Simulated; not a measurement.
# Stability checks on a candidate for SiO2

The structure comes from a generated guess, relaxed at this level; another structure or a mixture of phases may lie lower.

All numbers below come from DFT PBE, scalar-relativistic, plane waves, PAW. Settings of the last relaxation (12-atom cell): 420 eV, 4×8×6 k points, Gaussian smearing of 0.02 eV, no spin polarisation.

```cif
data_structure
_symmetry_space_group_name_H-M 'Pnma'
_symmetry_Int_Tables_number 62
_cell_length_a 8.7670
_cell_length_b 2.6933
_cell_length_c 4.4246
_cell_angle_alpha 90.000
_cell_angle_beta 90.000
_cell_angle_gamma 90.000
_cell_volume 104.47
loop_
_atom_site_label
_atom_site_type_symbol
_atom_site_symmetry_multiplicity
_atom_site_Wyckoff_symbol
_atom_site_fract_x
_atom_site_fract_y
_atom_site_fract_z
_atom_site_occupancy
Si1 Si 4 c 0.63540 0.25000 0.04136 1
O1 O 4 c 0.77445 0.25000 0.33845 1
O2 O 4 c 0.46590 0.25000 0.79011 1
```

Energies over the elements count from the elements' standard structures at the same level (O₂ as a molecule), with no fitted energy shifts.

Q: These tests were run: energy against the elements; phonons at Γ; elastic tensor. What do they show?

A:

| test | result |
| --- | --- |
| energy against the elements | −2.541 eV/atom |
| phonons at Γ | lowest optical mode 99 cm⁻¹ |
| elastic tensor | least eigenvalue 120 GPa |

It fails none of these tests. Whether a mixture of other phases lies lower isn't tested here. Phonons away from Γ weren't computed.

The run for the phonons used a 4×8×6 k mesh. The run for the elastic tensor used a 4×8×6 k mesh.

Wall times, where recorded: PBE single point (12 atoms), 7.8 s; PBE cell relaxation (2 runs, 12 atoms), 63 s to 2.1 min each; PBE phonon run, 14 min; PBE elastic-constant run (12 atoms), 24 min. They ran on one thread of Arm Neoverse V1. Launch command: `dft run input.yaml --threads 1 --pin off --max-ram 2560MiB --backend cpu --events-out ev --progress --plain --runs-dir out`. This isn't a like-for-like benchmark. The hosts were shared with other jobs. The program was a development build.
